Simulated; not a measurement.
Charge transition levels of C started at a second open point in 4H-SiC

Supercell of 257 atoms (a = 12.312 Å, b = 10.663 Å, c = 20.152 Å, α = 90.00°, β = 90.00°, γ = 90.00°), the single k point (¼, ¼, ¼) without its symmetry partners, the program with PAW and plane waves, without spin–orbit coupling. Each charge state was relaxed with PBEsol; other functionals are single points on PBEsol atoms; where several starts ran, each row takes the lowest. The valence top and gap of the host come from its small cell on a dense mesh, with the band extrema sought between the mesh points, lined up by the mean potential. Energies hold the monopole and alignment terms (assumed dielectric constant 9.7) and put the Fermi level at the host's valence top.

PBEsol (host gap 2.12 eV):

```csv
charge,energy less that of q = 0 (eV),moment (μB),nearest atoms to the placed atom or the middle of the vacant sites (Å)
0,0.000,0 (no spin),"C 1.54, C 1.67, Si 1.71, Si 2.08"
−2,3.108,0 (no spin),"C 1.46, Si 1.78, Si 1.82, Si 1.85"
```

**Question.** Where do the PBEsol transition levels lie? A level (q/q′) is [E(q′) − E(q)]/(q − q′).

**Answer.** Among the charges computed, from the valence top: (0/−2) at 1.55 eV, across charges that are missing here (it is a level only if those are never the lowest).

HSE06 (host gap 3.14 eV):

| charge | energy less that of q = 0 (eV) | moment (μB) | nearest atoms to the placed atom or the middle of the vacant sites (Å) |
| --- | --- | --- | --- |
| 0 | 0.000 | 0 (no spin) | C 1.54, C 1.67, Si 1.71, Si 2.08 |
| −2 | 4.285 | 0 (no spin) | C 1.46, Si 1.78, Si 1.82, Si 1.85 |

**Question.** Where do the HSE06 transition levels lie? A level (q/q′) is [E(q′) − E(q)]/(q − q′).

**Answer.** Among the charges computed, from the valence top: (0/−2) at 2.14 eV, across charges that are missing here (it is a level only if those are never the lowest).

Each state relaxed from few starts and may have missed a lower structure; the structure can change with the charge, also beyond the atoms listed.

Both functionals put the two-electron level in the upper part of the gap, at 1.55 eV with PBEsol and 2.14 eV with HSE06, so the added carbon can act as a deep electron acceptor if the singly negative state never becomes lowest. The extra charge comes with rebonding. The neutral structure has one ordinary C–C bond, a stretched C–C contact at 1.67 Å and a weak Si contact at 2.08 Å, whereas the doubly negative one has a short C–C bond of 1.46 Å and three compact Si–C bonds. This suggests a carbon pair sharing a carbon site, with the added electrons probably held in carbon p-like orbitals. The level therefore reflects structural change as well as electron addition, and is not a vertical excitation energy.

The carbon split interstitial is well known as the favoured neutral form, so the neutral geometry here is probably a metastable one reached from this particular start. A lower neutral state, whether split or spin-polarised, would move the level closer to the conduction band.

Wall time of the runs, where recorded: PBEsol single point (3 runs, 2 to 8 atoms), 2 to 2.3 s each on 7 to 8 threads, plus one NVIDIA GB300 GPU for 2 of the runs; PBEsol relaxation (2 runs, 257 atoms), 66 to 78 s each on one NVIDIA GB300 GPU, with 8 threads; HSE06 single point (5 runs, 2 to 257 atoms), 21 s to 14 min each on 2 to 8 threads, plus one NVIDIA GB300 GPU for 2 of the runs. They ran on 2 to 8 threads of Arm Neoverse V2 (where recorded), plus one NVIDIA GB300 GPU for 6 of the runs. Each time covers all that its run computed. Some machines were shared, so the times are rough. The program was a development build.
